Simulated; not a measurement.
The cell below belongs to a search over invented structures; it isn't taken from experiment.

Input and command of a plane-wave DFT calculation:

```yaml
crystal:
  lattice:
    - [4.1849284226, 0.0, 0.0]
    - [-2.0924642113, 3.624254327, 0.0]
    - [0.0, 0.0, 10.685943788]
  atoms:
    - { symbol: Bi, position: [0.6666666667, 0.3333333333, 0.8174806628] }
    - { symbol: Bi, position: [0.3333333333, 0.6666666667, 0.1825193372] }
    - { symbol: Se, position: [0.6666666667, 0.3333333333, 0.3290949928] }
    - { symbol: Se, position: [0.3333333333, 0.6666666667, 0.6709050072] }
    - { symbol: Se, position: [0.0, 0.0, 0.0] }
basis:
  ecutwfc: 500
kpoints:
  mp_grid: { grid: [6, 6, 4] }
  band_path:
    path:
      - [[0.0, 0.0, 0.0], [0.5, 0.0, 0.0], [0.33333333, 0.33333333, 0.0], [0.0, 0.0, 0.0], [0.0, 0.0, 0.5], [0.5, 0.0, 0.5], [0.33333333, 0.33333333, 0.5], [0.0, 0.0, 0.5]]
      - [[0.5, 0.0, 0.5], [0.5, 0.0, 0.0]]
      - [[0.33333333, 0.33333333, 0.5], [0.33333333, 0.33333333, 0.0]]
    npoints: 14
hamiltonian:
  xc: r2scan
scf:
  occupations: { method: gaussian, width: 0.02 }
  n_extra_bands: 12
output:
  forces: true
  stress: true
  eigenvalues: true
  populations: true
  dos: { projected: true, de: 0.02, nscf_kmesh: { grid: [9, 9, 6] } }
  bader: true
```

```bash
dft run input.yaml --threads 1 --pin off --max-ram 2560MiB --backend cpu --events-out ev --progress --plain --runs-dir out
```

Processor: Arm Neoverse V1, 1 thread, on a host shared with other jobs.

Problem. Estimate time, memory and problem size.

Solution. About 2.2 min, peak memory 1.1 GiB. It solves 51 bands at 24 k points (after reduction by symmetry) with about 4149 plane waves, in 8 SCF iterations.
